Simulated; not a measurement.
This is a band-structure calculation with the program on B4As3N, ordered on the zincblende lattice with 8 atoms a cell; the level of theory is PBE. Cell and atoms come from a relaxation with r2SCAN.

```yaml
crystal:
  lattice:
    - [3.2088561722, 0.0, 0.0]
    - [0.0, 3.2088561722, 0.0]
    - [0.0, 0.0, 9.0188366803]
  atoms:
    - { symbol: "N", position: [0.0, 0.0, 0.0] }
    - { symbol: B, position: [0.0, 0.5, 0.9063134033] }
    - { symbol: As, position: [0.5, 0.5, 0.7705619261] }
    - { symbol: B, position: [0.5, 0.0, 0.6356403392] }
    - { symbol: As, position: [0.0, 0.0, 0.5] }
    - { symbol: B, position: [0.0, 0.5, 0.3643596608] }
    - { symbol: As, position: [0.5, 0.5, 0.2294380739] }
    - { symbol: B, position: [0.5, 0.0, 0.0936865967] }
kpoints:
  mp_grid: { grid: [8, 8, 4] }
  band_path:
    path:
      - [[0.0, 0.0, 0.0], [2.025875229772e-52, 0.5, 6.764341928501e-68], [0.5, 0.5, 2.122248611404e-33], [0.0, 0.0, 0.0], [-3.56561850843e-51, 2.183080276757e-85, 0.5], [-3.56561850843e-51, 0.5, 0.5], [0.5, 0.5, 0.5], [-3.56561850843e-51, 2.183080276757e-85, 0.5]]
      - [[2.025875229772e-52, 0.5, 6.764341928501e-68], [-3.56561850843e-51, 0.5, 0.5]]
      - [[0.5, 0.5, 2.122248611404e-33], [0.5, 0.5, 0.5]]
    npoints: 10
hamiltonian:
  xc: pbe
scf:
  occupations: { method: fermi_dirac, width: 0.02 }
  n_extra_bands: 6
output:
  forces: true
  stress: true
  eigenvalues: true
```

Some lines of the output have been replaced by numbered gaps.
```
scf.n_extra_bands = 6 over 31 filled bands (N_el = 62.0): the run solves 37 bands
Functional definition: PBE
Crystal: 8 atoms, lattice volume = 92.865 Å³
Basis set: ecut = 420 eV, 1823 PW (Γ)
[1]
SCF 1 converged in 7 iterations: F = -15574.901041 eV  dr2 = 9.45e-8
NSCF: frozen V_eff on 93 k-points
SCF converged after 7 iterations
Free energy (F): -15574.901041 eV
Fermi energy:    11.729867 eV
--- Per-component energies (eV) ---
  E_band       = -584.619767
  E_kinetic    = 633.085383
  E_local      = -5366.917398
  E_nonlocal   = -1917.821417
  E_hartree    = 2936.428537
  E_xc         = -426.336981
  E_vxc        = -467.329767
  E_paw        = -5950.088003
  E_vpaw       = 661.509792
  E_ewald      = -5483.251262
  E_smearing   = -0.000005
--- Forces (eV/Å), atoms counted from 1 ---
  atom   1  N       0.00000      0.00000      0.00000
  atom   2  B       0.00000      0.00000      0.20379
  atom   3  As      0.00000      0.00000    -0.01485
  atom   4  B       0.00000      0.00000    -0.00366
  atom   5  As      0.00000      0.00000      0.00000
  atom   6  B       0.00000      0.00000      0.00366
  atom   7  As      0.00000      0.00000      0.01485
  atom   8  B       0.00000      0.00000    -0.20379
--- Stress (GPa, compression-positive) ---
[2]
--- Band table (eV; the first three rows and the last of 45) ---
  k-point 0: bands = […, 8.4172, 9.2787, 9.2787, 10.9489, 11.5905, 11.5905, 11.8552, 13.4416, 13.8852, 13.9302, …]
  k-point 1: bands = […, 8.3128, 9.5982, 9.5982, 10.5020, 11.3060, 11.3060, 11.9941, 13.3594, 13.9403, 14.1335, …]
  k-point 2: bands = […, 9.1140, 9.8449, 9.9657, 9.9657, 10.9418, 10.9418, 12.0817, 13.2742, 14.1117, 14.3451, …]
  k-point 44: bands = […, 6.2087, 6.2643, 6.4017, 6.4017, 6.5186, 6.8390, 14.0806, 14.1764, 14.1764, 14.7147, …]
```

Q: Give the withheld lines. They hold the stress, the symmetry found.

A:
```
[1]
Symmetry: 8 space group operations
Space group: P-4m2 (ITA 115)
[2]
        2.206107       0.000000       0.000000
        0.000000       2.206107       0.000000
        0.000000       0.000000       2.676345
  P = ⅓ Tr σ = 2.3629 GPa (23.629 kbar)
```

Levels along the path, in eV from the valence top (v1 is the last filled band, c1 the first empty one):

| point | distance (1/Å) | v1 | c1 |
| --- | --- | --- | --- |
| Γ | 0.00 | 0.00 | 0.26 |
| · | 0.49 | -0.43 | 1.43 |
| X | 0.98 | -1.37 | 1.30 |
| · | 1.47 | -3.42 | 2.77 |
| M | 1.96 | -4.13 | 1.41 |
| · | 2.65 | -1.99 | 1.87 |
| Γ | 3.34 | 0.00 | 0.26 |
| · | 3.52 | -0.28 | 0.40 |
| Z | 3.69 | -0.65 | 0.49 |
| · | 4.18 | -0.66 | 1.11 |
| R | 4.67 | -1.42 | 1.81 |
| · | 5.16 | -3.18 | 2.30 |
| A | 5.65 | -4.75 | 2.49 |
| · | 6.34 | -2.13 | 3.09 |
| Z | 7.03 | -0.65 | 0.49 |
| X | 7.03 | -1.37 | 1.30 |
| · | 7.17 | -1.38 | 1.48 |
| · | 7.35 | -1.42 | 1.80 |
| R | 7.38 | -1.42 | 1.81 |
| M | 7.38 | -4.13 | 1.41 |
| · | 7.49 | -4.23 | 1.55 |
| · | 7.66 | -4.67 | 2.28 |
| A | 7.73 | -4.75 | 2.49 |

Run as `dft run input.yaml --threads 4 --pin off --max-ram 6451MiB --backend cpu --events-out ev --progress --plain --runs-dir out`. It took 12 s on 4 threads of Intel(R) Xeon(R) Processor @ 2.50GHz (Skylake/Cascade Lake) (shared host); peak host memory 0.51 GiB.

Values at 0 K without nuclear motion; spin polarisation is off, and the phase may be a hypothetical one.

The runs are scalar-relativistic, without spin-orbit coupling.
